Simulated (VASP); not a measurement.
# SiO₂: relaxation of the cell

SiO₂, P4_12_12 (no. 92), 12 atoms in the cell. LDA; PAW potentials Si, O (LDA set).

The cell is changed on purpose: volume scaled by 0.95.

What the run is for: cell; Relaxation passes: 3.

## Input

INCAR.step1:
```
SYSTEM = SiO2
  ALGO = Normal
  EDIFF = 1E-7
  EDIFFG = -0.002
  EFERMI = MIDGAP
  ENCUT = 840
  GGA = CA
  GGA_COMPAT = .False.
  IBRION = 2
  ISIF = 3
  ISMEAR = 0
  KPAR = 8
  LASPH = .True.
  LCHARG = .False.
  LREAL = .False.
  LWAVE = .False.
  NELM = 120
  NELMIN = 4
  NSW = 80
  POTIM = 0.5
  PREC = Accurate
  SIGMA = 0.03
```

INCAR.step4, as INCAR.step1 but for:
```
- EDIFFG = -0.002
- IBRION = 2
- ISIF = 3
- NELMIN = 4
- NSW = 80
- POTIM = 0.5
+ ISIF = 2
```

KPOINTS:
```
Automatic mesh
0
Gamma
  6 6 4
  0 0 0
```

POSCAR.step1:
```
SiO2
1.0
    4.8975430062      0.0000000000      0.0000000000
    0.0000000000      4.8975430062      0.0000000000
    0.0000000000      0.0000000000      6.8449602473
Si O
4 8
Direct
    0.7989700000      0.2010300000      0.7500000000
    0.7010300000      0.7010300000      0.5000000000
    0.2010300000      0.7989700000      0.2500000000
    0.2989700000      0.2989700000      0.0000000000
    0.1034700000      0.2398900000      0.8218700000
    0.2601100000      0.6034700000      0.0718700000
    0.8965300000      0.7601100000      0.3218700000
    0.7398900000      0.3965300000      0.5718700000
    0.6034700000      0.2601100000      0.9281300000
    0.7601100000      0.8965300000      0.6781300000
    0.3965300000      0.7398900000      0.4281300000
    0.2398900000      0.1034700000      0.1781300000
```

Commands (each step's output is kept before the next begins):
```
cat potpaw_LDA.64/Si/POTCAR potpaw_LDA.64/O/POTCAR > POTCAR
cp INCAR.step1 INCAR
cp POSCAR.step1 POSCAR
mpirun -np 8 vasp_std > vasp.out
cp CONTCAR POSCAR
mpirun -np 8 vasp_std > vasp.out
cp CONTCAR POSCAR
mpirun -np 8 vasp_std > vasp.out
cp CONTCAR POSCAR
cp INCAR.step4 INCAR
mpirun -np 8 vasp_std > vasp.out
```

## Result

- Volume (A^3): 171.035
- Pressure left (GPa): 0.00
- Ionic steps: 43
- SCF steps in all: 293

Ionic steps, some left out (each pass sets up its plane waves anew for its first cell):

| Pass | Energy (eV) | Largest force (eV/A) | Volume (A^3/atom) | Pressure (GPa) | SCF steps |
|---|---|---|---|---|---|
| 1 | -103.54804 | 0.6430 | 13.6819 | 10.48 | 15 |
| 1 | -103.83220 | 0.2208 | 14.3670 | -0.04 | 10 |
| 1 | -103.81443 | 0.6017 | 14.4087 | -0.44 | 9 |
| 1 | -103.83668 | 0.0516 | 14.3664 | 0.05 | 6 |
| 1 | -103.83723 | 0.0183 | 14.3654 | 0.15 | 5 |
| 1 | -103.83733 | 0.0122 | 14.3771 | -0.01 | 6 |
| 1 | -103.83735 | 0.0085 | 14.3787 | -0.04 | 5 |
| 1 | -103.83742 | 0.0069 | 14.3678 | 0.01 | 6 |
| 1 | -103.83744 | 0.0144 | 14.3669 | -0.03 | 4 |
| 1 | -103.83746 | 0.0134 | 14.3652 | -0.05 | 5 |
| 1 | -103.83791 | 0.0091 | 14.2709 | 0.03 | 5 |
| 1 | -103.83792 | 0.0144 | 14.2687 | -0.08 | 6 |
| 1 | -103.83795 | 0.0057 | 14.2665 | -0.05 | 6 |
| 1 | -103.83797 | 0.0075 | 14.2592 | -0.02 | 6 |
| 1 | -103.83798 | 0.0078 | 14.2493 | 0.02 | 5 |
| 1 | -103.83799 | 0.0018 | 14.2511 | -0.01 | 4 |
| 2 | -103.84206 | 0.0018 | 14.2511 | 0.02 | 15 |
| 2 | -103.84206 | 0.0063 | 14.2556 | -0.03 | 5 |
| 2 | -103.84206 | 0.0016 | 14.2529 | 0.00 | 5 |
| 3 | -103.84208 | 0.0016 | 14.2529 | 0.00 | 15 |

The volume after each pass is 14.2511, 14.2529, 14.2529 A^3/atom.

VASP 6.6.1 took 1738 s on 8 cores (Intel Xeon Platinum 8259CL @ 2.50GHz (Skylake/Cascade Lake)), a shared host.
